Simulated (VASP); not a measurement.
**A VASP 6.6.1 single-point calculation on BaSrTe2**

INCAR

```
IBRION = -1
LASPH = .TRUE.
LCHARG = .FALSE.
EDIFF = 1E-7
MAGMOM = 2 -2 2 2
PREC = Accurate
NSW = 0
NELM = 120
LREAL = .FALSE.
ISMEAR = -1
ENCUT = 520
GGA = PE
NELECT = 31.9
SIGMA = 0.02
ISIF = 2
NBANDS = 24
ISPIN = 2
LWAVE = .FALSE.
```

KPOINTS

```
KPOINTS created by Atomic Simulation Environment
0
Gamma
6 6 4
0 0 0
```

POSCAR

```
Sr Te Ba
 1.0000000000000000
     4.8787595511999999    0.0709859515000000    0.0000000000000000
     0.0709859515000000    4.8787595511999999    0.0000000000000000
     0.0000000000000000    0.0000000000000000    6.8985007198000003
 Sr  Te  Ba
   1   2   1
Cartesian
  0.0000000000000000  0.0000000000000000  0.0000000000000000
  0.0000000000000000  0.0000000000000000  3.4492503598999997
  2.4748727513499995  2.4748727513499995  0.0000000000000000
  2.4748727513499995  2.4748727513499995  3.4492503598999997
```

The recommended PBE PAW datasets give the neutral cell 32 valence electrons.

Command

```
mpirun -np 1 vasp_std
```

**Question.** Predict the outcome of this run.

**Answer.** It converged. Results: pressure -0.3 GPa; magnetic moment of the cell 0.00 μB.

OSZICAR

```
N       E                     dE             d eps       ncg     rms          rms(c)
DAV:   1     0.189293028707E+03    0.18929E+03   -0.12751E+04  3744   0.109E+03
DAV:   2    -0.117371351029E+01   -0.19047E+03   -0.18044E+03  4976   0.212E+02
DAV:   3    -0.144315283141E+02   -0.13258E+02   -0.13152E+02  5208   0.554E+01
DAV:   4    -0.150556401813E+02   -0.62411E+00   -0.62332E+00  6240   0.104E+01
DAV:   5    -0.150612609343E+02   -0.56208E-02   -0.56203E-02  4864   0.113E+00    0.162E+01
DAV:   6    -0.166210784384E+02   -0.15598E+01   -0.16881E+00  4720   0.612E+00    0.843E+00
DAV:   7    -0.169669202412E+02   -0.34584E+00   -0.73974E-01  4696   0.407E+00    0.528E+00
DAV:   8    -0.169970011916E+02   -0.30081E-01   -0.17893E-01  5056   0.202E+00    0.227E+00
DAV:   9    -0.170077519627E+02   -0.10751E-01   -0.30094E-02  5504   0.878E-01    0.703E-01
DAV:  10    -0.170166676514E+02   -0.89157E-02   -0.10090E-02  4600   0.487E-01    0.279E-01
DAV:  11    -0.170178159373E+02   -0.11483E-02   -0.21940E-03  4824   0.190E-01    0.123E-01
DAV:  12    -0.170180490912E+02   -0.23315E-03   -0.29227E-04  5080   0.825E-02    0.586E-02
DAV:  13    -0.170181690490E+02   -0.11996E-03   -0.11147E-04  4808   0.597E-02    0.302E-02
DAV:  14    -0.170182011221E+02   -0.32073E-04   -0.30282E-05  4816   0.306E-02    0.109E-02
DAV:  15    -0.170182062529E+02   -0.51308E-05   -0.39677E-06  5080   0.103E-02    0.565E-03
DAV:  16    -0.170182077789E+02   -0.15259E-05   -0.18746E-06  4680   0.728E-03    0.265E-03
DAV:  17    -0.170182079272E+02   -0.14830E-06   -0.50336E-07  4456   0.400E-03    0.970E-04
DAV:  18    -0.170182079197E+02    0.74619E-08   -0.34990E-08  3360   0.117E-03
   1 F= -.17018208E+02 E0= -.17017367E+02  d E =-.168237E-02  mag=     0.0000
```

The cell is charged and sits in a uniform background.

On sound settings PBE gives a gap of 1.59 eV on its mesh and a pressure of 0.4 GPa for the intended cell.

Time and hardware: the VASP run behind this (4 atoms in its input) needed 2.2 min on one MPI rank of Intel Xeon 6975P-C. The host was shared with other jobs, which can slow a run.
